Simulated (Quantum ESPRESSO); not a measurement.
Crystal: TePd.

```
CELL_PARAMETERS angstrom
3.63109 0.00000 0.00000
0.00000 3.63109 0.00000
0.00000 0.00000 3.63109
ATOMIC_POSITIONS crystal
Pd 0.00000 0.00000 0.00000
Te 0.50000 0.50000 0.50000
```

Measurements of this composition are mostly on another form, of space group No. 194.

Base run:

* Program: Quantum ESPRESSO 7.5
* Functional: LDA
* Potentials or basis: unnamed-code NC SR PBE
* Cutoff: 1116 eV
* Density cutoff: 4463 eV
* k mesh: 5 × 5 × 5
* Occupations: gaussian, width 0.05 eV
* Spin: collinear spin, ferromagnetic start
* Starting moments: [2.0, 0.0] μB
* Hubbard terms: Pd d U = 4 eV

Its results: band gap on the k mesh none (metal or under the smearing width); pressure -16.1 GPa; net moment 0.00 μB per cell.

Problem. The run is repeated on the same cell with these changes: functional from LDA to PBE. What comes out?

Solution. Band gap on the k mesh none (metal or under the smearing width); pressure -10.1 GPa; net moment 0.00 μB per cell.

PBE binds less tightly than LDA, so the same cell stands under more pressure.

Caveats: the U is typed as a test and isn't derived for this compound; the potentials were made for another functional, which shifts forces and pressure (some runs).

Wall-clock times with 2 atoms in the input: PBE+U single point, 23 s; LDA+U single point, 26 s. They ran on 2 MPI ranks of Intel Xeon at 2.7 GHz. Launch command: `OMP_NUM_THREADS=1 mpirun -n 2 pw.x -nk 2 -in pw.in > pw.out`. Each time covers all that its run computed. The hosts were shared, so the times are rough.
